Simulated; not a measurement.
WSTe as a Janus 1T monolayer was relaxed with 5 functionals in a PAW code, cell and atoms free, the symmetry of the start kept (meshes: PBE 6×6×1, r2SCAN 12×12×1, PBEsol 12×12×1, LDA 12×12×1, HSE06 6×6×1). The structure was generated, not taken from experiment, and needn't be the ground state; spin polarisation is off.

The PBEsol result:
```
W S Te
1.0
     3.27255    0.00000    0.00000
    -1.63628    2.83411    0.00000
     0.00000    0.00000   30.74786
W S Te
1 1 1
Cartesian
  0.0000 0.0000 9.1764
  0.0000 1.8894 10.6523
  1.6363 0.9447 7.1713
```
Periodic in the plane only; c spans the vacuum.

In-plane lattice: a = 3.273 Å, b = 3.273 Å, γ = 120.0°; thickness between the outer nuclei 3.48 Å. W is surrounded by 3 S at 2.40 Å and 3 Te at 2.76 Å; S is surrounded by 3 W at 2.40 Å; Te is surrounded by 3 W at 2.76 Å and 6 Te at 3.27 Å.

Q: Order the functionals by the relaxed area, smallest first.
A. LDA
B. HSE06
C. PBE
D. r2SCAN
E. PBEsol

A: A (3.05 Å²/atom), E (3.09 Å²/atom), B (3.13 Å²/atom), C (3.20 Å²/atom), D (3.23 Å²/atom).

Q: What lattice does PBE give?

A: a = 3.327 Å; the area differs by +3.3 % from PBEsol's. Around W lie 3 S at 2.42 Å and 3 Te at 2.78 Å; around S lie 3 W at 2.42 Å; around Te lie 3 W at 2.78 Å.

Q: What lattice does HSE06 give?

A: a = 3.291 Å; the area differs by +1.1 % from PBEsol's. W has 3 S at 2.40 Å and 3 Te at 2.75 Å; S has 3 W at 2.40 Å; Te has 3 W at 2.75 Å and 6 Te at 3.29 Å.
